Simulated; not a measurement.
# Ta2C: a trial structure relaxed

Aim: relax a trial structure of Ta2C and see where it ends.

Method: DFT PBE, scalar-relativistic, plane waves, PAW.

**1. The starting structure**

The structure is trigonal, space group P-3m1 (No. 164). Conventional cell: a = 3.169 Å, b = 3.169 Å, c = 17.000 Å, α = 90.00°, β = 90.00°, γ = 120.00°. Ta (site symmetry 3m) is surrounded by 3 C at 2.19 Å. C (site symmetry -3m) is surrounded by 6 Ta at 2.19 Å.

Structure file:

```cif
data_structure
_symmetry_space_group_name_H-M 'P-3m1'
_symmetry_Int_Tables_number 164
_cell_length_a 3.1688
_cell_length_b 3.1688
_cell_length_c 17.0000
_cell_angle_alpha 90.000
_cell_angle_beta 90.000
_cell_angle_gamma 120.000
_cell_volume 147.83
loop_
_atom_site_label
_atom_site_type_symbol
_atom_site_symmetry_multiplicity
_atom_site_Wyckoff_symbol
_atom_site_fract_x
_atom_site_fract_y
_atom_site_fract_z
_atom_site_occupancy
Ta1 Ta 2 d 0.33333 0.66667 0.42949 1
C1 C 1 b 0.00000 0.00000 0.50000 1
```

The cell is invented: species swapped into a sheet modelled on a layer of Ti2C, with Ta on the Ti sites. Lengths come from tabulated atomic sizes and are only a guess.

Only a and b are periodic; c spans vacuum, so the box's volume, pressure and space group aren't properties of the sheet.

**2. A first look at the guess**

The input, input.yaml:

```yaml
crystal:
  lattice:
    - [3.16881356, 0.0, 0.0]
    - [-1.58440678, 2.74427304, 0.0]
    - [0.0, 0.0, 17.0]
  atoms:
    - { symbol: Ta, position: [0.33333333, 0.66666667, 0.42948654] }
    - { symbol: Ta, position: [0.66666667, 0.33333333, 0.57051346] }
    - { symbol: C, position: [0.0, 0.0, 0.5] }
  periodic: [true, true, false]
basis:
  ecutwfc: 420
kpoints:
  mp_grid: { grid: [6, 6, 1] }
hamiltonian:
  xc: pbe
scf:
  occupations: { method: gaussian, width: 0.1 }
  lower_state_search: "off"
output:
  forces: true
  stress: true
  eigenvalues: true
```

On the command line:

```console
dft run input.yaml --threads 1 --pin off --max-ram 2048MiB --backend cpu --events-out ev --progress --plain --runs-dir out
```

The program printed, cut to the lines that bear on the results:

```text
Warning: crystal.periodic: the lattice vector that does not repeat stood 0.000° off the slab's normal, 17.000 Å along it as the deck builds it. The run solves the slab on a vector along the normal, 28.595 Å long, with every atom where it was (on the deck's vector they left 14.60 Å outside [...]
Warning: RAYON_NUM_THREADS=1 ignored (pool sized by the plan → 1); use --threads N
[...]
Pseudopotentials: kind: paw
Pseudopotential: Ta, paw, valence charge 13, recommended cutoff 420 eV (normal), Ta.paw
Pseudopotential: C, paw, valence charge 4, recommended cutoff 420 eV (normal), C.paw
Functional definition: PBE
[...]
Crystal: 3 atoms, lattice volume = 248.664 Å³
Basis set: ecut = 420 eV, 4835 PW (Γ), exchange–correlation on 48×48×384 points (8 copies of the dense FFT grid, shifted against one another)
[...]
SCF converged after 7 iterations
Free energy (F): -20114.291926 eV
[...]
E sigma→0 (E₀):  -20114.283675 eV
Entropy (-TS):   -0.016501 eV (-5.500 meV/atom)
Fermi energy:    -4.726983 eV
[...]
--- Forces (eV/Å), atoms counted from 1 ---
  atom   1  Ta     0.00000000     0.00000000     0.46836021
  atom   2  Ta    -0.00000000    -0.00000000    -0.46836021
  atom   3  C      0.00000000     0.00000000     0.00000000
[...]
--- 2D stress c σ (N/m, compression-positive) ---
       -7.750848       0.000000       0.000000
        0.000000      -7.750848       0.000000
        0.000000       0.000000       0.000000
  P = ½ c Tr σ = -7.7508 N/m
--- Band table (eV; the first three rows and the last of 7) ---
  k-point 0: bands = ["-72.9461", "-72.9048", "-39.9040", "-39.4023", "-39.1645", "-39.1645", "-39.0965", "-39.0965", "-17.4460", "-11.6838", "-8.8125", "-8.8125", "-6.1922", "-5.4161", "-5.0524", "-4.7825", "-4.7825", "-3.0092", "-3.0092"]
[...]
```

Wall time 2.3 s (1 thread of Arm Neoverse V2, shared host); peak memory 0.4 GiB.

The probe gives largest force 0.47 eV/Å, gap on this mesh none (metal). A guess like this is first relaxed loosely on the coarse mesh.

**3. Rough relaxation on the coarse mesh**

input.yaml, as its differences from that of step 2:

```diff
@@ -23 +23,6 @@
   eigenvalues: true
+relax:
+  adjacent_minimum: "off"
+  f_tol: 0.04
+  max_steps: 70
+  cell: { stress_2d_tol: 0.16 }
```

On the command line:

```console
dft run input.yaml --threads 1 --pin off --max-ram 2048MiB --backend cpu --events-out ev --progress --plain --runs-dir out
```

The program printed:

```text
Warning: crystal.periodic: the lattice vector that does not repeat stood 0.000° off the slab's normal, 17.000 Å along it as the deck builds it. The run solves the slab on a vector along the normal, 28.595 Å long, with every atom where it was (on the deck's vector they left 14.60 Å outside them, and the widest stretch free of ions among them is 1.20 Å). A fractional position that the run reports is one of the run's cell, which starts as this one, and not of the deck's: it goes into a deck with that cell's vectors. The slab on that cell runs as it stands in a deck that lists each atom with its symbol and moment, types crystal.periodic and leaves out crystal.checkpoint, crystal.saddle_side, crystal.structure_sha256, crystal.space_group, crystal.setting, crystal.reduce_to_primitive, crystal.supercell, crystal.defects and each atom's wyckoff. Where those keys changed the vectors of the plane, lay the indices of each lattice_plane and lattice_line anew on these rows. Along the normal they count this vector already. An outside_sphere can name other atoms there (type this run's as sites). In the order of the run's atom list the slab is: crystal.lattice: [[3.16881356, 0.0, 0.0], [-1.58440678, 2.74427304, 0.0], [0.0, -0.0, 28.594915280000002]]; position: [0.3333333299999999, 0.6666666699999999, 0.2553345973753135]; position: [0.6666666699999999, 0.3333333299999999, 0.33917669365446707]; position: [0.0, 0.0, 0.29725564551489025];
Warning: RAYON_NUM_THREADS=1 ignored (pool sized by the plan → 1); use --threads N
crystal.periodic: the lattice vector that does not repeat stood 0.000° off the slab's normal, 17.000 Å along it as the deck builds it. The run solves the slab on a vector along the normal, 28.595 Å long, with every atom where it was (on the deck's vector they left 14.60 Å outside them, and the widest stretch free of ions among them is 1.20 Å). A fractional position that the run reports is one of the run's cell, which starts as this one, and not of the deck's: it goes into a deck with that cell's vectors. The slab on that cell runs as it stands in a deck that lists each atom with its symbol and moment, types crystal.periodic and leaves out crystal.checkpoint, crystal.saddle_side, crystal.structure_sha256, crystal.space_group, crystal.setting, crystal.reduce_to_primitive, crystal.supercell, crystal.defects and each atom's wyckoff. Where those keys changed the vectors of the plane, lay the indices of each lattice_plane and lattice_line anew on these rows. Along the normal they count this vector already. An outside_sphere can name other atoms there (type this run's as sites). In the order of the run's atom list the slab is: crystal.lattice: [[3.16881356, 0.0, 0.0], [-1.58440678, 2.74427304, 0.0], [0.0, -0.0, 28.594915280000002]]; position: [0.3333333299999999, 0.6666666699999999, 0.2553345973753135]; position: [0.6666666699999999, 0.3333333299999999, 0.33917669365446707]; position: [0.0, 0.0, 0.29725564551489025];
Engine: dft, aarch64-unknown-linux-gnu
[... 4 set-up lines as earlier in the session ...]
  parameter kappa = 0.804
  parameter beta = 0.06672455060314922
  exchange = pbe_x(kappa = kappa, mu = beta*pi^2/3)
  correlation = pbe_c(beta = beta)
Crystal: 3 atoms, lattice volume = 248.664 Å³
Basis set: ecut = 420 eV, 4835 PW (Γ), exchange–correlation on 48×48×384 points (8 copies of the dense FFT grid, shifted against one another)
Bands: 19, of which v1, the nominal top of the filled ones, is band 15 counted from 1 (14 counted from 0)
Symmetry: 12 space group operations
Space group: P-3m1 (ITA 164), of the structure as read, at distance tolerance 6.3e-5 Å
k-points: 7 of 36
Non-local potential: Ta, projectors of the file, l = 0: 3, l = 1: 2, l = 2: 2, l = 3: 1
Non-local potential: C, projectors of the file, l = 0: 2, l = 1: 2, l = 2: 1
PAW form: soft (Blöchl's): semilocal exchange-correlation on the pseudo side does not see the compensation charge
PAW one-centre angular grid: Ta, 590 points (default); XC on 64 Gauss nodes
PAW one-centre angular grid: C, 110 points (default); XC on 64 Gauss nodes
Initial density: superposition of atomic densities (neutral atoms: chi_scale 0, normalization atom), corrected by the library's trained network
Initial wavefunctions: pseudopotential atomic-orbital guess
Functional: x = pbe(κ = 0.804, μ = 0.2195149727645171), c = pbe(β = 0.06672455060314922)
SCF iter   1: F=—  HF=-20114.302056 eV  |F-HF|=—  |Δ(HF+E_count)|=         —  Δρ=4.74e-3  dr2=6.45e-2  ethr=1.77e-3  ⟨swp⟩=10.9  Hψ=1029  notcnv=0
preconditioner: auto → LDOS  [metal: Δε(μ)=0.089 eV  Ē_g=6.178 eV  σ=0.100 eV  W_gap=0.44  n_scr=16 (ndim 8)  ℏωp=8.8 eV  f_vac=0.742  D(μ)=3.14/eV (n_scr^D=12)  β→1.0]
SCF iter   2: F=—  HF=-20114.291589 eV  |F-HF|=—  |Δ(HF+E_count)|=   1.05e-2  Δρ=1.77e-3  dr2=7.90e-3  ethr=2.15e-4  ⟨swp⟩=3.6  Hψ=361  notcnv=0
SCF iter   3: F=—  HF=-20114.291814 eV  |F-HF|=—  |Δ(HF+E_count)|=   2.25e-4  Δρ=6.38e-4  dr2=1.16e-3  ethr=2.63e-5  ⟨swp⟩=3.6  Hψ=276  notcnv=0
SCF iter   4: F=—  HF=-20114.291913 eV  |F-HF|=—  |Δ(HF+E_count)|=   9.94e-5  Δρ=2.06e-4  dr2=1.26e-4  ethr=3.86e-6  ⟨swp⟩=3.0  Hψ=248  notcnv=0
SCF iter   5: F=—  HF=-20114.291920 eV  |F-HF|=—  |Δ(HF+E_count)|=   7.21e-6  Δρ=4.11e-5  dr2=4.23e-6  ethr=4.21e-7  ⟨swp⟩=3.6  Hψ=277  notcnv=0
SCF iter   6: F=—  HF=-20114.291925 eV  |F-HF|=—  |Δ(HF+E_count)|=   4.98e-6  Δρ=8.89e-6  dr2=3.23e-7  ethr=1.41e-8  ⟨swp⟩=3.6  Hψ=307  notcnv=0
SCF iter   7: F=-20114.291926 eV  HF=-20114.291926 eV  |F-HF|=1.48e-7  |Δ(HF+E_count)|=   2.94e-7  Δρ=2.45e-6  dr2=1.19e-8  ethr=3.33e-10  ⟨swp⟩=13.1  Hψ=918  notcnv=0
SCF 1 converged in 7 iterations: F = -20114.291926 eV  dr2 = 1.19e-8
relax step   1: F+E_penalty+E_count = -20114.29192589 eV  Δ(F+E_penalty+E_count) = +0.000e0 eV  max|allowed force component| = 4.684e-1 eV/Å  Δτ_max = 0.0000 Å  P = -7.751 N/m  Ω = 248.664 Å³  fix = [c, alpha, beta]  reactions: c -0.000 N/m  (7 SCF iters, dr2 threshold 1.00e-7 eV, accepted)
Crystal: 3 atoms, lattice volume = 226.123 Å³
Basis set: ecut = 420 eV, 4355 PW (Γ), exchange–correlation on 48×48×384 points (8 copies of the dense FFT grid, shifted against one another)
Initial density: handed on by an earlier stage of this run
Initial wavefunctions: those handed on with the density
iter 1 solved again at ethr=4.80e-4 eV; its pass at ethr=3.10e-3 eV (dr2=1.44e-1 eV) is discarded
SCF iter   1: F=—  HF=-20114.352577 eV  |F-HF|=—  |Δ(HF+E_count)|=         —  Δρ=5.72e-3  dr2=1.51e-1  ethr=4.80e-4  ⟨swp⟩=2.0  Hψ=1371  notcnv=0
preconditioner: auto → LDOS  [metal: Δε(μ)=0.072 eV  Ē_g=6.563 eV  σ=0.100 eV  W_gap=0.38  n_scr=16 (ndim 8)  ℏωp=9.2 eV  f_vac=0.736  D(μ)=2.80/eV (n_scr^D=12)  β→1.0]
SCF iter   2: F=—  HF=-20114.328992 eV  |F-HF|=—  |Δ(HF+E_count)|=   2.36e-2  Δρ=3.64e-3  dr2=3.69e-2  ethr=4.80e-4  ⟨swp⟩=3.1  Hψ=257  notcnv=0
SCF iter   3: F=—  HF=-20114.323425 eV  |F-HF|=—  |Δ(HF+E_count)|=   5.57e-3  Δρ=4.43e-4  dr2=1.51e-3  ethr=1.23e-4  ⟨swp⟩=2.9  Hψ=285  notcnv=0
SCF iter   4: F=—  HF=-20114.323373 eV  |F-HF|=—  |Δ(HF+E_count)|=   5.13e-5  Δρ=1.34e-4  dr2=1.05e-4  ethr=5.02e-6  ⟨swp⟩=3.6  Hψ=271  notcnv=0
SCF iter   5: F=—  HF=-20114.323355 eV  |F-HF|=—  |Δ(HF+E_count)|=   1.85e-5  Δρ=5.76e-5  dr2=2.34e-5  ethr=3.50e-7  ⟨swp⟩=3.9  Hψ=314  notcnv=0
SCF iter   6: F=—  HF=-20114.323357 eV  |F-HF|=—  |Δ(HF+E_count)|=   2.01e-6  Δρ=2.68e-5  dr2=2.74e-6  ethr=7.80e-8  ⟨swp⟩=4.0  Hψ=310  notcnv=0
SCF iter   7: F=—  HF=-20114.323358 eV  |F-HF|=—  |Δ(HF+E_count)|=   1.44e-6  Δρ=9.61e-6  dr2=3.71e-7  ethr=9.12e-9  ⟨swp⟩=3.6  Hψ=292  notcnv=0
iter 8 did not close the SCF: its close was put off until two iterations running show no level that it waits for move by more than its bar (scf_convergence_deferred on its scf_iter line)
SCF iter   8: F=-20114.323359 eV  HF=-20114.323359 eV  |F-HF|=5.19e-8  |Δ(HF+E_count)|=   5.25e-7  Δρ=1.98e-6  dr2=1.03e-8  ethr=1.00e-9  ⟨swp⟩=14.1  Hψ=902  notcnv=0
SCF iter   9: F=-20114.323359 eV  HF=-20114.323359 eV  |F-HF|=3.89e-9  |Δ(HF+E_count)|=   5.14e-8  Δρ=3.32e-7  dr2=4.95e-10  ethr=3.42e-11  ⟨swp⟩=3.3  Hψ=542  notcnv=0
SCF 2 converged in 9 iterations: F = -20114.323359 eV  dr2 = 4.95e-10
relax step   2: F+E_penalty+E_count = -20114.32335900 eV  Δ(F+E_penalty+E_count) = -3.143e-2 eV  max|allowed force component| = 3.062e-1 eV/Å  Δτ_max = 0.0459 Å  P = +6.292 N/m  Ω = 226.123 Å³  energy of the carried Pulay correction = +4.603e-3 eV  fix = [c, alpha, beta]  reactions: c +0.000 N/m  (9 SCF iters, dr2 threshold 3.00e-7 eV, accepted)
Crystal: 3 atoms, lattice volume = 237.131 Å³
Basis set: ecut = 420 eV, 4607 PW (Γ), exchange–correlation on 48×48×384 points (8 copies of the dense FFT grid, shifted against one another)
iter 1 solved again at ethr=5.08e-5 eV; its pass at ethr=3.10e-3 eV (dr2=1.52e-2 eV) is discarded
SCF iter   1: F=—  HF=-20114.403103 eV  |F-HF|=—  |Δ(HF+E_count)|=         —  Δρ=2.72e-3  dr2=1.61e-2  ethr=5.08e-5  ⟨swp⟩=3.7  Hψ=1341  notcnv=0
preconditioner: auto → LDOS  [insulator: Δε(μ)=0.129 eV  Ē_g=6.315 eV  σ=0.100 eV  W_gap=0.57  n_scr=16 (ndim 8)  ℏωp=9.0 eV  f_vac=0.743  D(μ)=3.25/eV (n_scr^D=14)  ε∞_Penn≈3.0  β→1.0]
SCF iter   2: F=—  HF=-20114.399921 eV  |F-HF|=—  |Δ(HF+E_count)|=   3.18e-3  Δρ=1.48e-3  dr2=5.30e-3  ethr=5.08e-5  ⟨swp⟩=3.3  Hψ=293  notcnv=0
SCF iter   3: F=—  HF=-20114.398862 eV  |F-HF|=—  |Δ(HF+E_count)|=   1.06e-3  Δρ=2.89e-4  dr2=2.11e-4  ethr=1.77e-5  ⟨swp⟩=3.9  Hψ=304  notcnv=0
SCF iter   4: F=—  HF=-20114.398883 eV  |F-HF|=—  |Δ(HF+E_count)|=   2.08e-5  Δρ=7.89e-5  dr2=2.90e-5  ethr=7.03e-7  ⟨swp⟩=3.6  Hψ=299  notcnv=0
SCF iter   5: F=—  HF=-20114.398888 eV  |F-HF|=—  |Δ(HF+E_count)|=   4.97e-6  Δρ=2.05e-5  dr2=1.05e-6  ethr=9.68e-8  ⟨swp⟩=3.3  Hψ=265  notcnv=0
SCF iter   6: F=-20114.398890 eV  HF=-20114.398890 eV  |F-HF|=6.21e-8  |Δ(HF+E_count)|=   1.88e-6  Δρ=4.49e-6  dr2=9.41e-8  ethr=1.00e-9  ⟨swp⟩=14.3  Hψ=971  notcnv=0
SCF 3 converged in 6 iterations: F = -20114.398890 eV  dr2 = 9.41e-8
relax step   3: F+E_penalty+E_count = -20114.39889014 eV  Δ(F+E_penalty+E_count) = -7.553e-2 eV  max|allowed force component| = 6.050e-2 eV/Å  Δτ_max = 0.0371 Å  P = -0.641 N/m  Ω = 237.131 Å³  energy of the carried Pulay correction = +2.302e-3 eV  fix = [c, alpha, beta]  reactions: c -0.000 N/m  (6 SCF iters, dr2 threshold 3.00e-7 eV, accepted)
Crystal: 3 atoms, lattice volume = 236.381 Å³
iter 1 solved again at ethr=1.77e-6 eV; its pass at ethr=3.10e-3 eV (dr2=5.31e-4 eV) is discarded
SCF iter   1: F=—  HF=-20114.399732 eV  |F-HF|=—  |Δ(HF+E_count)|=         —  Δρ=2.57e-4  dr2=4.88e-4  ethr=1.77e-6  ⟨swp⟩=3.7  Hψ=1136  notcnv=0
preconditioner: auto → LDOS  [insulator: Δε(μ)=0.126 eV  Ē_g=6.360 eV  σ=0.100 eV  W_gap=0.56  n_scr=16 (ndim 8)  ℏωp=9.0 eV  f_vac=0.742  D(μ)=3.20/eV (n_scr^D=14)  ε∞_Penn≈3.0  β→1.0]
SCF iter   2: F=—  HF=-20114.399645 eV  |F-HF|=—  |Δ(HF+E_count)|=   8.65e-5  Δρ=1.67e-4  dr2=8.87e-5  ethr=1.63e-6  ⟨swp⟩=3.0  Hψ=205  notcnv=0
SCF iter   3: F=—  HF=-20114.399639 eV  |F-HF|=—  |Δ(HF+E_count)|=   6.47e-6  Δρ=2.54e-5  dr2=4.08e-6  ethr=2.96e-7  ⟨swp⟩=2.9  Hψ=220  notcnv=0
SCF iter   4: F=-20114.399639 eV  HF=-20114.399639 eV  |F-HF|=2.76e-8  |Δ(HF+E_count)|=   1.06e-7  Δρ=6.50e-6  dr2=2.04e-7  ethr=1.00e-9  ⟨swp⟩=11.4  Hψ=1045  notcnv=0
SCF 4 converged in 4 iterations: F = -20114.399639 eV  dr2 = 2.04e-7
relax step   4: F+E_penalty+E_count = -20114.39963867 eV  Δ(F+E_penalty+E_count) = -7.485e-4 eV  max|allowed force component| = 1.537e-2 eV/Å  Δτ_max = 0.0000 Å  P = -0.082 N/m  Ω = 236.381 Å³  energy of the carried Pulay correction = +2.455e-3 eV  fix = [c, alpha, beta]  reactions: c -0.000 N/m  (4 SCF iters, dr2 threshold 3.00e-7 eV, accepted)
Initial wavefunctions: pseudopotential atomic-orbital guess (no wavefunctions were taken with the density)
iter 1 solved again at ethr=4.68e-7 eV; its pass at ethr=3.10e-3 eV (dr2=1.40e-4 eV) is discarded
SCF iter   1: F=—  HF=-20114.397583 eV  |F-HF|=—  |Δ(HF+E_count)|=         —  Δρ=6.85e-5  dr2=2.00e-6  ethr=4.68e-7  ⟨swp⟩=7.1  Hψ=1705  notcnv=0
preconditioner: auto → LDOS  [insulator: Δε(μ)=0.121 eV  Ē_g=6.354 eV  σ=0.100 eV  W_gap=0.55  n_scr=16 (ndim 8)  ℏωp=9.0 eV  f_vac=0.742  D(μ)=3.29/eV (n_scr^D=14)  ε∞_Penn≈3.0  β→1.0]
SCF iter   2: F=—  HF=-20114.397693 eV  |F-HF|=—  |Δ(HF+E_count)|=   1.10e-4  Δρ=1.52e-5  dr2=4.96e-7  ethr=6.67e-9  ⟨swp⟩=4.0  Hψ=347  notcnv=0
SCF iter   3: F=—  HF=-20114.397693 eV  |F-HF|=—  |Δ(HF+E_count)|=   5.90e-9  Δρ=3.66e-6  dr2=3.12e-8  ethr=1.65e-9  ⟨swp⟩=3.4  Hψ=243  notcnv=0
SCF iter   4: F=—  HF=-20114.397693 eV  |F-HF|=—  |Δ(HF+E_count)|=   3.20e-8  Δρ=5.56e-7  dr2=8.03e-10  ethr=1.04e-10  ⟨swp⟩=3.3  Hψ=266  notcnv=0
SCF iter   5: F=-20114.397693 eV  HF=-20114.397693 eV  |F-HF|=1.05e-9  |Δ(HF+E_count)|=   2.79e-9  Δρ=1.29e-7  dr2=1.07e-10  ethr=1.00e-12  ⟨swp⟩=13.3  Hψ=929  notcnv=0
SCF 5 converged in 5 iterations: F = -20114.397693 eV  dr2 = 1.07e-10
relax step   5: F+E_penalty+E_count = -20114.39769342 eV  Δ(F+E_penalty+E_count) = +1.945e-3 eV  max|allowed force component| = 1.498e-2 eV/Å  Δτ_max = 0.0000 Å  P = -0.123 N/m  Ω = 236.381 Å³  fix = [c, alpha, beta]  reactions: c -0.000 N/m  stress off target by 1.23e-1 N/m on what of the cell is left free  SCF on the basis re-selected at this cell (its energy is not comparable with the rows above)  (5 SCF iters)
basis re-selected at this cell: Δ(F+E_penalty+E_count) = +1.945e-3 eV, ΔP = -0.042 N/m vs the last step (what re-selecting the basis moved, of the pressure what is left beyond the Pulay correction that the steps carried, after the strain that the cell walked since its last selection, with what the two solves' SCF thresholds leave and, on support functions, any second-order correction that the steps lacked; it is no measure of the basis error at this ecutwfc). This SCF's stress stands 1.23e-1 N/m from its target on what of the cell is left free (relax.cell.stress_2d_tol is 1.60e-1 N/m) and its largest allowed force component is 1.50e-2 eV/Å (relax.f_tol is 4.00e-2 eV/Å): within both
SCF converged after 5 iterations
Free energy (F): -20114.397693 eV
Harris-Foulkes:  -20114.397693 eV  (|F-HF|=1.05e-9)
Internal energy: -20114.381245 eV  (E = F + TS)
E sigma→0 (E₀):  -20114.389469 eV
Entropy (-TS):   -0.016449 eV (-5.483 meV/atom)
Fermi energy:    -4.659267 eV
--- Per-component energies (eV) ---
  E_band       = -890.123598
  E_kinetic    = 819.752681
  E_local      = -57774.980541  (includes V_loc(G=0)·N_el)
  E_nonlocal   = 55.589484
  E_hartree    = 28354.153962
  E_xc         = -483.996884
  E_vxc        = -466.284785  (∫ρ·V_xc dr)
  E_paw        = -16892.275721  (= ΣΔE_a)
  E_vpaw       = -232.506745  (= ΣTr[D̂ρ^β])
  E_aug_tail   = 0.000281  (compensation charges beyond the density's cutoff)
  E_ewald      = 25807.375493
  E_smearing   = -0.016449  (= −TS)
  E_closure    = -0.000000  (closes the sum)
  Σ components = -20114.397693   (vs F -20114.397693, Δ=0.00e0)
--- Forces (eV/Å), atoms counted from 1 ---
  atom   1  Ta     0.00000000     0.00000000     0.01498215
  atom   2  Ta    -0.00000000    -0.00000000    -0.01498215
  atom   3  C      0.00000000     0.00000000     0.00000000
  max |Σ_I F_I| component: 9.25e-18 eV/Å
--- 2D stress c σ (N/m, compression-positive) ---
       -0.123476      -0.000000      -0.000000
       -0.000000      -0.123476      -0.000000
       -0.000000      -0.000000      -0.000000
  P = ½ c Tr σ = -0.1235 N/m
--- Band table (eV; the first three rows and the last of 7) ---
  k-point 0: bands = ["-72.7817", "-72.7368", "-39.8198", "-39.2613", "-38.9640", "-38.9640", "-38.8986", "-38.8986", "-17.6466", "-11.9730", "-8.8158", "-8.8158", "-6.3702", "-5.4784", "-5.1985", "-4.6825", "-4.6825", "-2.8267", "-2.8267"]
  k-point 1: bands = ["-72.7695", "-72.7298", "-39.7774", "-39.2930", "-39.1029", "-39.0368", "-39.0153", "-38.9195", "-17.2530", "-11.2068", "-9.7706", "-8.7189", "-6.2107", "-5.9803", "-5.4554", "-4.5290", "-4.0644", "-3.3058", "-2.8655"]
  k-point 2: bands = ["-72.7435", "-72.7174", "-39.7025", "-39.5053", "-39.2831", "-39.2287", "-39.1072", "-38.9701", "-16.5629", "-11.1611", "-9.5590", "-8.7495", "-7.4296", "-5.7546", "-5.2344", "-3.2282", "-2.7511", "-2.6523", "-1.5573"]
  k-point 6: bands = ["-72.7159", "-72.7159", "-39.5550", "-39.5550", "-39.4864", "-39.2747", "-39.2093", "-39.2093", "-16.0751", "-10.4172", "-10.4172", "-8.8264", "-5.6097", "-5.4942", "-5.4942", "-4.0887", "-2.1966", "-2.1966", "-1.1271"]
--- Relaxed structure (4 steps of the walk, 4 accepted, 1 SCFs on fresh bases) ---
  F+E_penalty+E_count = -20114.39769342 eV   max|allowed force component| = 1.498e-2 eV/Å   (the final SCF, on the basis selected at the relaxed cell)
  cell:  # Å, volume = 236.3811 Å³
    - [3.089560397414537, -5.176047988669038e-34, -8.78198806697927e-81]
    - [-1.5447801987072685, 2.675637790687335, 7.43732020019362e-82]
    - [-7.924739027376314e-80, -3.8003925522521495e-80, 28.594915280000002]
  atoms:
    - { symbol: Ta, position: [0.33333333333333337, 0.6666666666666667, 0.25502717395695995] }
    - { symbol: Ta, position: [0.6666666666666667, 0.33333333333333337, 0.3394841170728205] }
    - { symbol: C, position: [-5.493917809826594e-34, 1.5723480694875544e-34, 0.29725564551489025] }
```

It took 14 s on 1 thread of Arm Neoverse V2, shared host; peak memory 0.42 GiB.

Relaxation path:

```
step  energy from step 1 (eV/cell)  largest force component (eV/Å)  area (Å²)
   1                        0.0000                          0.4684      8.696
   2                       -0.0314                          0.3062      7.908
   3                       -0.1070                          0.0605      8.293
   4                       -0.1077                          0.0154      8.267
   5                       -0.1058                          0.0150      8.267
```

Step 1 is the start. The plane-wave basis is chosen anew at step 5, where the geometry repeats and the energy can jump. The program itself set the box along c to 28.6 Å, to cut off the images.

```
                                                before           after
                                 a (Å)           3.169           3.090
                                 b (Å)           3.169           3.090
                                 γ (°)           120.0           120.0
                        area (Å²/atom)            2.90            2.76
thickness between outermost nuclei (Å)            2.40            2.42
                 shortest distance (Å)           2.187           2.154
                           layer group  p-3m1 (No. 72)  p-3m1 (No. 72)
```

[end of part 1 of 2]
